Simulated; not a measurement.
# SrRh2 (MgCu2 type): equation of state

An exercise on one series of results from a longer session: the logs are not shown, and one member is left open.

Method: DFT PBE, scalar-relativistic, plane waves, PAW.

1 further run of the same task is left out (set aside as unsound or not needed).

## Starting point

The structure is cubic, space group Fd-3m (No. 227). Conventional cell: a = 7.752 Å, b = 7.752 Å, c = 7.752 Å, α = 90.00°, β = 90.00°, γ = 90.00°. Sr (site symmetry -43m) has 12 Rh at 3.21 Å and 4 Sr at 3.36 Å as nearest neighbours. Rh (site symmetry -3m) is surrounded by 6 Rh at 2.74 Å.

As a file:

```cif
data_structure
_symmetry_space_group_name_H-M 'P 1'
_symmetry_Int_Tables_number 1
_cell_length_a 5.4816
_cell_length_b 5.4816
_cell_length_c 5.4816
_cell_angle_alpha 60.000
_cell_angle_beta 60.000
_cell_angle_gamma 60.000
_cell_volume 116.47
loop_
_atom_site_label
_atom_site_type_symbol
_atom_site_fract_x
_atom_site_fract_y
_atom_site_fract_z
_atom_site_occupancy
Sr1 Sr 0.75000 0.75000 0.75000 1
Sr2 Sr 0.50000 0.50000 0.50000 1
Rh1 Rh 0.12500 0.12500 0.12500 1
Rh2 Rh 0.62500 0.12500 0.12500 1
Rh3 Rh 0.12500 0.62500 0.12500 1
Rh4 Rh 0.12500 0.12500 0.62500 1
```

An earlier run at PBE left this cell at 19.411 Å³/atom and 0.00 GPa (6×6×6 mesh).

Volume factors to run: 0.980, 1.020, 0.960, 1.040, 1.070, 1.100, 0.945.

Set-up of the first run:

input.yaml reads:

```yaml
crystal:
  lattice:
    - [0.0, 3.8500316992, 3.8500316992]
    - [3.8500316992, 0.0, 3.8500316992]
    - [3.8500316992, 3.8500316992, 0.0]
  atoms:
    - { symbol: Sr, position: [0.75, 0.75, 0.75] }
    - { symbol: Sr, position: [0.5, 0.5, 0.5] }
    - { symbol: Rh, position: [0.125, 0.125, 0.125] }
    - { symbol: Rh, position: [0.625, 0.125, 0.125] }
    - { symbol: Rh, position: [0.125, 0.625, 0.125] }
    - { symbol: Rh, position: [0.125, 0.125, 0.625] }
basis:
  ecutwfc: 420
  ecutrho_ratio: 4
kpoints:
  mp_grid: { grid: [6, 6, 6] }
hamiltonian:
  xc: pbe
scf:
  occupations: { method: gaussian, width: 0.05 }
output:
  forces: true
  stress: true
  eigenvalues: true
```

Launch:

```
$ dft run input.yaml --threads 4 --pin off --max-ram 7168MiB --backend cpu --events-out ev --progress --plain --runs-dir out
```

Steps of the session up to this table: At 0.980 of the relaxed volume; Scaling the volume by 1.020; Scaling the volume by 0.960; Volume × 1.040; At 1.070 of the relaxed volume; Volume × 1.100; Scaling the volume by 0.945.

One of the session's tables, all rows but one given; the rest of the session is left out.

It belongs to the step «Energy and pressure against volume». 

```
volume (Å³/atom)  energy (meV/atom)  pressure (GPa)
          18.343              21.98            6.99
          18.634              11.26            4.86
          19.023               2.69            2.29
          19.411               0.00            0.00
          19.799                  ?               ?
          20.187               9.75           -3.86
          20.770              28.21           -6.21
          21.352              54.53           -8.19
```

**Question.** Estimate the row for volume (Å³/atom) = 19.799.

Worked estimate for «energy (meV/atom)». A straight line through the neighbours (19.411, 0.00) and (20.187, 9.75) gives 0.00 + (9.75 − 0.00) × (19.799 − 19.411) / (20.187 − 19.411) = 4.87; a parabola fitted to 4 rows on both sides gives 2.65.

The run gave: energy (meV/atom): 2.54; pressure (GPa): -2.04. In «energy (meV/atom)» the line misses by +2.33 and the parabola by +0.11.

Run times: 8 of the runs behind this (PBE single point; inputs of 6 atoms) took 0.84 to 11 s of wall time each (median 0.96 s), on 4 threads of Intel Xeon 6975P-C (Granite Rapids). The hosts were shared, and the program was a development build.
